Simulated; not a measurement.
A trial structure of SiB was built thus: species swapped into a database cell of SiGe (P6_3mc, No. 186), with B on the Si sites and Si on the Ge sites. Lengths were set from tabulated atomic sizes, so they are only a guess.

```cif
data_structure
_symmetry_space_group_name_H-M 'P6_3mc'
_symmetry_Int_Tables_number 186
_cell_length_a 3.4073
_cell_length_b 3.4073
_cell_length_c 5.6294
_cell_angle_alpha 90.000
_cell_angle_beta 90.000
_cell_angle_gamma 120.000
_cell_volume 56.60
loop_
_atom_site_label
_atom_site_type_symbol
_atom_site_symmetry_multiplicity
_atom_site_Wyckoff_symbol
_atom_site_fract_x
_atom_site_fract_y
_atom_site_fract_z
_atom_site_occupancy
Si1 Si 2 b 0.66667 0.33333 0.50039 1
B1 B 2 b 0.66667 0.33333 0.87461 1
```

Method: DFT PBE, scalar-relativistic, plane waves, PAW. Cutoff 420 eV, Gaussian smearing, Γ-centred meshes. Cell and atoms relax first on a coarse mesh, the cell is then made exact in the group found at 0.06 to 0.08 Å, and last on a converged mesh; the steps can't lower the symmetry of their start. No spin polarisation.

A guess keeps its type if space group and coordination stay and the shape of the cell changes little (axis ratios within about 15 %, angles within 6°); the volume may change.

Problem. Does it keep its structure type, or change into something else?

Solution. It keeps its type. The symmetry stays P6_3mc (No. 186). The end has the wurtzite type. The volume per atom shrinks by 9.5 %, from 14.1 to 12.8 Å³. The shortest distance goes from 2.09 Å (Si–B) to 1.99 Å (Si–B). The ratio c/a of the conventional cell changes by a factor of 1.11. Counting neighbours within 15 % of an atom's shortest distance, the start has B 4, Si 4 and the end B 4, Si 4.

Energies over the elements count from the elements' standard structures at the same level, with no fitted energy shifts.

Problem. At what energy does it end?

Solution. +0.38 eV/atom. It can't be a ground state, since the elements alone are lower.

The last run used a 12×12×6 mesh (in the run's order of axes) for its 4-atom cell and Gaussian smearing of 0.10 eV. A later test with randomly moved atoms led to a structure 135 meV/atom lower, so this end is a saddle point or a shallow minimum. Another cell of the same search, in P2_1, lies 135 meV/atom lower, so this cell isn't the stable form at this level.

Run times: 3 of the runs behind this (PBE cell relaxation; inputs of 4 to 8 atoms) took 16 s to 2.3 min of wall time each, on one thread of Intel Xeon Platinum 8375C (Ice Lake). Launch command: `dft run input.yaml --threads 1 --pin off --max-ram 2560MiB --backend cpu --events-out ev --progress --plain --runs-dir out`. The hosts were shared, so the times are rough. The program was a development build.
